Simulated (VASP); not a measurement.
# TaN in VASP: single point with PBE

Aim: the single point of TaN with PBE.

Program: VASP 6.6.1. These are calculated values, not measurements. Logs are shortened: lines on timing, memory, paths and dates and some standing lists are left out, and cuts for length are marked.

## (1) The slab as given

The cell holds a slab with vacuum, 8 atoms: a = 3.123 Å, b = 3.123 Å, c = 26.163 Å, α = 90.00°, β = 90.00°, γ = 90.00°.

The cell was built by a generator and needn't be a form met in nature.

## (2) Single point, PBE

Input file INCAR:

```
SYSTEM = TaN
ALGO = Fast ; DIPOL = 0.5 0.5 0.360
EDIFF = 1E-7 ; ENCUT = 520
GGA = PE ; IDIPOL = 3
ISIF = 2 ; ISMEAR = 1
LASPH = .TRUE. ; LCHARG = .FALSE.
LDIPOL = .TRUE. ; LREAL = .FALSE.
LWAVE = .FALSE. ; NBANDS = 42
NELM = 100 ; PREC = Accurate
SIGMA = 0.1
```

Input file KPOINTS:

```
k-points
0
G
  12 12 1
  0 0 0
```

Input file POSCAR:

```
TaN
1.0
    3.1228099925      0.0000000000      0.0000000000
    0.0000000000      3.1228099925      0.0000000000
    0.0000000000      0.0000000000     26.1625721684
Ta N
4 4
Direct
    0.0000000000      0.0000000000      0.2293352489
    0.5000000000      0.5000000000      0.3106416946
    1.0000000000      1.0000000000      0.4024699756
    0.5000000000      0.5000000000      0.4823079753
    0.5000000000      0.5000000000      0.2293352489
    0.0000000000      1.0000000000      0.3163238186
    0.5000000000      0.5000000000      0.3961976277
    0.0000000000      1.0000000000      0.5120861313
```

Potentials or basis: VASP PAW PBE potentials, release 64 (Ta_pv, N).

On the command line:

```console
> cat potpaw_PBE.64/Ta_pv/POTCAR potpaw_PBE.64/N/POTCAR > POTCAR
> mpirun -np 1 vasp_std > vasp.out
```

OUTCAR:

```text
SYSTEM = TaN
   EDIFF = 1E-7
   ENCUT = 520
   GGA = PE
   ISIF = 2
   ISMEAR = 1
   LASPH = .TRUE.
   LREAL = .FALSE.
   NELM = 100
   PREC = Accurate

 ion  position               nearest neighbor table
   1  0.000  0.000  0.229-   5 2.21   5 2.21   5 2.21   5 2.21   6 2.28   2 3.07   2 3.07   2 3.07
                             2 3.07
   2  0.500  0.500  0.311-   5 2.13   6 2.21   6 2.21   6 2.21   6 2.21   7 2.24   1 3.07   1 3.07
                             1 3.07   1 3.07   3 3.26   3 3.26   3 3.26   3 3.26
   3  0.000  0.000  0.402-   7 2.21   7 2.21   7 2.21   7 2.21   6 2.25   4 3.04   4 3.04   4 3.04
                             4 3.04   2 3.26   2 3.26   2 3.26   2 3.26
   4  0.500  0.500  0.482-   7 2.25   8 2.34   8 2.34   8 2.34   8 2.34   3 3.04   3 3.04   3 3.04
                             3 3.04
   5  0.500  0.500  0.229-   2 2.13   1 2.21   1 2.21   1 2.21   1 2.21
   6  0.000  0.000  0.316-   2 2.21   2 2.21   2 2.21   2 2.21   3 2.25   1 2.28
   7  0.500  0.500  0.396-   3 2.21   3 2.21   3 2.21   3 2.21   2 2.24   4 2.25
   8  0.000  0.000  0.512-   4 2.34   4 2.34   4 2.34   4 2.34

  LATTYP: Found a simple tetragonal cell.
 ALAT       =     3.1228099925
 C/A-ratio  =     8.3778943424

  Lattice vectors:

 A1 = (   3.1228099925,   0.0000000000,   0.0000000000)
 A2 = (   0.0000000000,   3.1228099925,   0.0000000000)
 A3 = (   0.0000000000,   0.0000000000,  26.1625721684)

Analysis of symmetry for initial positions (statically):
=====================================================================
 Subroutine PRICEL returns:
 Original cell was already a primitive cell.

 Routine SETGRP: Setting up the symmetry group for a
 simple tetragonal supercell.

 Subroutine GETGRP returns: Found  8 space group operations
 (whereof  8 operations were pure point group operations)
 out of a pool of 16 trial point group operations.

The static configuration has the point symmetry C_4v.

Analysis of symmetry for dynamics (positions and initial velocities):
=====================================================================
 Subroutine PRICEL returns:
 Original cell was already a primitive cell.

 Routine SETGRP: Setting up the symmetry group for a
 simple tetragonal supercell.

 Subroutine GETGRP returns: Found  8 space group operations
 (whereof  8 operations were pure point group operations)
 out of a pool of 16 trial point group operations.

The dynamic configuration has the point symmetry C_4v.

 Subroutine INISYM returns: Found  8 space group operations
 (whereof  8 operations are pure point group operations),
 and found     1 'primitive' translations

----------------------------------------------------------------------------------------

                                     Primitive cell

  volume of cell :     255.1359

  direct lattice vectors                    reciprocal lattice vectors
     3.122809993  0.000000000  0.000000000     0.320224414  0.000000000  0.000000000
     0.000000000  3.122809993  0.000000000     0.000000000  0.320224414  0.000000000
     0.000000000  0.000000000 26.162572168     0.000000000  0.000000000  0.038222541

  length of vectors
     3.122809993  3.122809993 26.162572168     0.320224414  0.320224414  0.038222541

  position of ions in fractional coordinates (direct lattice)
     0.000000000  0.000000000  0.229335249
     0.500000000  0.500000000  0.310641695
     0.000000000  0.000000000  0.402469976
     0.500000000  0.500000000  0.482307975
     0.500000000  0.500000000  0.229335249
     0.000000000  0.000000000  0.316323819
     0.500000000  0.500000000  0.396197628
     0.000000000  0.000000000  0.512086131

  ion indices of the primitive-cell ions
   primitive index   ion index
                 1           1
                 2           2
                 3           3
                 4           4
                 5           5
                 6           6
                 7           7
                 8           8

----------------------------------------------------------------------------------------

 KPOINTS: k-points

Automatic generation of k-mesh.
 Grid dimensions read from file:
 generate k-points for:   12   12    1

 Generating k-lattice:

  Cartesian coordinates                     Fractional coordinates (reciprocal lattice)
     0.026685368  0.000000000  0.000000000     0.083333333  0.000000000  0.000000000
     0.000000000  0.026685368  0.000000000     0.000000000  0.083333333  0.000000000
     0.000000000  0.000000000  0.038222541     0.000000000  0.000000000  1.000000000

  Length of vectors
     0.026685368  0.026685368  0.038222541

  Shift w.r.t. Gamma in fractional coordinates (k-lattice)
     0.000000000  0.000000000  0.000000000

 Subroutine IBZKPT returns following result:
 ===========================================

 Found     28 irreducible k-points:

 Following reciprocal coordinates:
            Coordinates               Weight
  0.000000  0.000000  0.000000      1.000000
  0.083333  0.000000  0.000000      4.000000
  0.166667  0.000000  0.000000      4.000000
  0.250000  0.000000  0.000000      4.000000
  0.333333  0.000000  0.000000      4.000000
  0.416667  0.000000  0.000000      4.000000
[... 16 lines left out ...]
  0.333333  0.333333  0.000000      4.000000
  0.416667  0.333333  0.000000      8.000000
 [... further k-points ...]
   k-points           NKPTS =     28   k-points in BZ     NKDIM =     28   number of bands    NBANDS=     42
   number of dos      NEDOS =    301   number of ions     NIONS =      8
   total plane-waves  NPLWV = 112896
   dimension x,y,z NGX =    24 NGY =   24 NGZ =  196
   dimension x,y,z NGXF=    48 NGYF=   48 NGZF=  392
   ions per type =               4   4
   NGX,Y,Z   is equivalent  to a cutoff of  12.78, 12.78, 12.45 a.u.
   NGXF,Y,Z  is equivalent  to a cutoff of  25.55, 25.55, 24.91 a.u.
 SYSTEM =  TaN
   PREC   = accura    normal or accurate (medium, high low for compatibility)
   ISTART =      0    job   : 0-new  1-cont  2-samecut
   ICHARG =      2    charge: 1-file 2-atom 10-const
   ISPIN  =      1    spin polarized calculation?
   LNONCOLLINEAR =      F non collinear calculations
   LSORBIT =      F    spin-orbit coupling
   LASPH  =      T    aspherical Exc in radial PAW
   ENCUT  =  520.0 eV  38.22 Ry    6.18 a.u.   5.81  5.81 48.65*2*pi/ulx,y,z
   NELM   =    100;   NELMIN=  2; NELMDL= -5     # of ELM steps
   EDIFF  = 0.1E-06   stopping-criterion for ELM
   LREAL  =      F    real-space projection
   EDIFFG = 0.1E-05   stopping-criterion for IOM
   NSW    =      0    number of steps for IOM
   IBRION =     -1    ionic relax: 0-MD 1-quasi-New 2-CG
   NFREE  =      0    steps in history (QN), initial steepest desc. (CG)
   ISIF   =      2    stress and relaxation
   ISYM   =      2    0-nonsym 1-usesym 2-fastsym
   POTIM  = 0.5000    time-step for ionic-motion
   TEBEG  =    0.0;   TEEND  =   0.0 temperature during run
   PSTRESS=    0.0 pullay stress
   NELECT =      64.0000    total number of electrons
   NUPDOWN=      -1.0000    fix difference up-down
   EMIN   =  10.00;   EMAX   =-10.00  energy-range for DOS
   EFERMI =   0.00;   METHOD = LEGACY
   ISMEAR =     1;   SIGMA  =   0.10  broadening in eV -4-tet -1-fermi 0-gaus
   EFERMI_NEDOS =   21; number of points for ismear=-14 and -15
   IALGO  =     68    algorithm
   IMIX   =      4    mixing-type and parameters
     AMIX     =   0.40;   BMIX     =  1.00
     AMIX_MAG =   1.60;   BMIX_MAG =  1.00
  volume/ion in A,a.u.               =      31.89       215.22
  Fermi-wavevector in a.u.,A,eV,Ry     =   1.032470  1.951086 14.503746  1.065995
  Thomas-Fermi vector in A             =   2.166670
   LORBIT       =      0    0 simple, 1 ext, 2 COOP (PROOUT), +10 PAW based schemes
   GGA     = PE    functional components
   LHFCALC =     F    Hartree Fock is set to
   AEXX    =    0.0000 exact exchange contribution
   IVDW    =     0    specifies the selected vdW correction
   LEPSILON=     F    determine dielectric tensor
   LRPA    =     F    only Hartree local field effects (RPA)
 non-spin polarized calculation
 RMM-DIIS sequential band-by-band and
 Methfessel and Paxton  Order N= 1 SIGMA  =   0.10
  energy-cutoff  :      520.00
  volume of cell :      255.14
 maximum number of plane-waves:      6960
 NGX is ok and might be reduce to    24
   NGX = 11   NGY = 11   NGZ = 97

 dipolmoment           0.000000      0.000000     -0.026527 electrons x Angstroem

 number of electron      64.0000002 magnetization

 dipolmoment           0.000000      0.000000      0.062747 electrons x Angstroem

 Free energy of the ion-electron system (eV)
  ---------------------------------------------------
  ext. energy  EPLUGINS =         0.00000000
  ---------------------------------------------------
  free energy    TOTEN  =       -85.21592913 eV

  energy without entropy =      -85.21649261  energy(sigma->0) =      -85.21611696

 E-fermi :   0.2271     XC(G=0):  -5.3850

 val. band max:        0.2049386586   @ k =   0.2500   0.1667   0.0000
 cond. band min:       0.2379388635   @ k =   0.3333   0.0000   0.0000
 fundamental gap:      0.0330002049
 Fermi energy:         0.2271093736

 k-point     1 :       0.0000    0.0000    0.0000
  band No.  band energies     occupation
      1     -35.9540      2.00000
      2     -35.7096      2.00000
      3     -35.6132      2.00000
      4     -35.6132      2.00000
      5     -35.5286      2.00000
      6     -35.4999      2.00000
[... 34 lines left out ...]
     41       1.8897     -0.00000
     42       2.5372      0.00000
[... 994 lines left out ...]
      2     -35.9480      2.00000
      3     -35.8955      2.00000
      4     -35.7700      2.00000
      5     -35.7542      2.00000
      6     -35.6785      2.00000
[... 34 lines left out ...]
     41       3.8050      0.00000
     42       3.9272      0.00000

 [... further k-points ...]

------------------------ aborting loop because EDIFF is reached ----------------------------------------

 vacuum level on the upper side and lower side of the slab       (xc-potential included)         0.472        -0.658

  FORCE on cell =-STRESS in cart. coord.  units (eV):
  Direction    XX          YY          ZZ          XY          YZ          ZX
  --------------------------------------------------------------------------------------
  -------------------------------------------------------------------------------------
  Total      -13.4588600    -13.4588600     -3.9968756      0.0000000      0.0000000      0.0000000
  in kB      -84.5176277    -84.5176277    -25.0991867      0.0000000      0.0000000      0.0000000
  external PRESSURE =     -64.7114807 kB  Pullay stress =       0.0000000 kB

 VOLUME and BASIS-vectors are now :
 -----------------------------------------------------------------------------
  energy-cutoff  :      520.00
  volume of cell :      255.14
      direct lattice vectors                 reciprocal lattice vectors
     3.122809993  0.000000000  0.000000000     0.320224414  0.000000000  0.000000000
     0.000000000  3.122809993  0.000000000     0.000000000  0.320224414  0.000000000
     0.000000000  0.000000000 26.162572168     0.000000000  0.000000000  0.038222541

 POSITION                                       TOTAL-FORCE (eV/Angst)
 -----------------------------------------------------------------------------------
      0.00000      0.00000      6.00000        -0.000000     -0.000000      1.890025
      1.56140      1.56140      8.12719        -0.000000     -0.000000     -0.129304
      0.00000      0.00000     10.52965        -0.000000      0.000000      0.577114
      1.56140      1.56140     12.61842        -0.000000      0.000000      1.267679
      1.56140      1.56140      6.00000        -0.000000     -0.000000     -2.010533
      0.00000      0.00000      8.27584        -0.000000      0.000000      0.121302
      1.56140      1.56140     10.36555         0.000000      0.000000      0.736158
      0.00000      0.00000     13.39749        -0.000000     -0.000000     -2.452442
 -----------------------------------------------------------------------------------
    total drift:                                0.000000     -0.000000      0.000069

  FREE ENERGIE OF THE ION-ELECTRON SYSTEM (eV)
  ---------------------------------------------------
  free  energy   TOTEN  =       -85.2159291295 eV

  energy  without entropy=      -85.2164926143  energy(sigma->0) =      -85.21611696

 vacuum level on the upper side and lower side of the slab         5.071         3.920
```

It took 6.9 min on 1 thread of Intel Xeon Platinum 8488C (Sapphire Rapids), shared host; peak memory 0.47 GiB.

What came out:

```
Free energy            : -85.2159 eV
Largest force          : 2.452 eV/Å
Band gap on the k mesh : none (metal or under the smearing width)
```

Forces in eV/Å, atoms in the order of the input:
```
Ta   0.000  0.000  1.890
Ta   0.000  0.000 -0.129
Ta   0.000  0.000  0.577
Ta   0.000  0.000  1.268
N    0.000  0.000 -2.011
N    0.000  0.000  0.121
N    0.000  0.000  0.736
N    0.000  0.000 -2.452
```

Levels at points of the mesh, in eV from the Fermi level:
| k point | band 29 | band 30 | band 31 | band 32 | band 33 | band 34 | band 35 | band 36 |
| --- | --- | --- | --- | --- | --- | --- | --- | --- |
| (0.00, 0.00, 0.00) | -2.59 | -2.20 | -2.20 | -1.78 | -0.70 | -0.66 | -0.66 | 0.55 |
| (0.50, 0.00, 0.00) | -0.34 | -0.07 | 0.67 | 0.93 | 1.21 | 1.31 | 1.56 | 1.60 |
| (0.50, 0.50, 0.00) | -3.36 | -3.29 | -1.90 | -1.90 | 1.54 | 1.78 | 1.78 | 2.37 |

Spin-orbit coupling is left out, which matters for the levels of Ta.
